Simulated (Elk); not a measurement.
# A metal with nuclear charge 77.00 (Ir)

Elk 11.2.3 (with local patches), all-electron APW+lo, PBE, scalar-relativistic bands, R·Kmax = 7.5, lmax = 8, energies extrapolated to zero smearing, Fermi–Dirac smearing of 0.054 eV, spheres of 2.29 bohr, meshes bcc 18×18×18, fcc 18×18×18, hcp 17×17×9; all structures at 12.77 Å³/atom, hcp at c/a = 1.62. For eight real non-magnetic metals such differences agreed with a second LAPW code within 2 meV/atom on the same meshes, but the meshes themselves leave up to 10 meV/atom. N(EF) comes from the interpolated density of states. The volume was set, not relaxed.

```
structure  E − E(bcc, no spin) (meV/atom)  N(EF), interpolated DOS (states/eV/atom)
      bcc                             0.0                                      1.78
      fcc                               ?                                      0.78
      hcp                               ?                                      1.00
```

Give the missing entry: row "hcp", column "E − E(bcc, no spin) (meV/atom)".

-727.1.

Give the missing entry: row "fcc", column "E − E(bcc, no spin) (meV/atom)".

-825.7.

Time and hardware: 3 timed runs behind this took 64 s to 2.5 min of wall time each, on one thread of Arm Neoverse N1. Launch command: `OMP_NUM_THREADS=1 elk`. The hosts were shared with other jobs, which can slow a run.
